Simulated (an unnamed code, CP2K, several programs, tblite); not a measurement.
Energy against volume for Ga2SbP, ordered on the zincblende lattice (R3m) with 4 atoms a cell, at fixed shape and fractional coordinates, computed by several methods (PBE and r2SCAN, where shown, with plane waves in the unnamed code); the cell shown is that of r2SCAN. With free coordinates or axes held, a curve is too stiff, and on another method's shape its minimum isn't the method's own volume. Space group R3m (No. 160), trigonal; conventional cell a = 4.100 Å, c = 20.136 Å, 24.43 Å³ an atom. P is surrounded by 4 Ga at 2.36–2.47 Å; Sb is surrounded by 4 Ga at 2.57–2.65 Å; Ga is surrounded by 3 P at 2.47 Å and 1 Sb at 2.65 Å; Ga is surrounded by 1 P at 2.36 Å and 3 Sb at 2.57 Å. These are computed values for a spin-unpolarised cell that may be hypothetical; none is a measurement. Energies count from each curve's lowest point; fits are third-order Birch-Murnaghan.

```cif
data_structure
_symmetry_space_group_name_H-M 'R3m:H'
_symmetry_Int_Tables_number 160
_cell_length_a 4.1004
_cell_length_b 4.1004
_cell_length_c 20.1357
_cell_angle_alpha 90.000
_cell_angle_beta 90.000
_cell_angle_gamma 120.000
_cell_volume 293.19
loop_
_atom_site_label
_atom_site_type_symbol
_atom_site_symmetry_multiplicity
_atom_site_Wyckoff_symbol
_atom_site_fract_x
_atom_site_fract_y
_atom_site_fract_z
_atom_site_occupancy
P1 P 3 a 0.66667 0.33333 0.33302 1
Sb1 Sb 3 a 0.33333 0.66667 0.16626 1
Ga1 Ga 3 a 0.33333 0.66667 0.03468 1
Ga2 Ga 3 a 0.66667 0.33333 0.21603 1
```

PBE/SZV (CP2K), on the shape of the cell shown:
```tsv
V (Å³/atom)	E (meV/atom)
21.501	218.61
22.967	88.75
24.433	18.70
25.899	0.00
27.365	7.59
```
The points scatter about the fit by more than 0.3 meV an atom, so no fit is quoted.

Problem. GFN1-xTB (tblite), on the shape of the cell shown, as a cluster of 108 atoms at the zone centre, gives
```tsv
V (Å³/atom)	E (meV/atom)
21.501	260.49
22.967	107.55
24.433	28.44
25.899	0.00
27.365	6.43
```
What equilibrium volume and bulk modulus follow?

Solution. V₀ = 26.29 Å³ an atom and B₀ = 61 GPa.

light PBE (260 eV and a coarse mesh), on the shape of the cell shown:

| V (Å³/atom) | E (meV/atom) |
| --- | --- |
| 22.478 | 81.99 |
| 23.455 | 22.97 |
| 24.433 | 6.22 |
| 25.410 | 2.36 |
| 26.387 | 0.00 |
| 27.365 | 13.11 |

The points scatter about the fit by more than 0.3 meV an atom, since at so low a cutoff the number of plane waves jumps with the volume, so no fit is quoted.

Problem. PBE, on the shape of its own relaxed cell, gives
```tsv
V (Å³/atom)	E (meV/atom)
23.765	18.89
24.524	4.65
25.282	0.00
26.041	3.41
26.799	13.58
```
What equilibrium volume and bulk modulus follow?

Solution. V₀ = 25.32 Å³ an atom and B₀ = 56 GPa.

Problem. r2SCAN, on the shape of its own relaxed cell, gives
```
V (Å³/atom)  E (meV/atom)
     22.967         20.44
     23.700          4.82
     24.433          0.00
     25.166          4.35
     25.899         16.41
```
What equilibrium volume and bulk modulus follow?

Solution. V₀ = 24.43 Å³ an atom and B₀ = 66 GPa.

Wall times, where recorded: PBE single point in the unnamed code (11 runs, 4 atoms), 1.2 to 5.2 s each on 2 threads; r2SCAN single point in the unnamed code (5 runs, 4 atoms), 11 to 13 s each on 2 threads. They ran on Arm Neoverse V1. The hosts were shared, so the times are rough. The unnamed code was a development build.
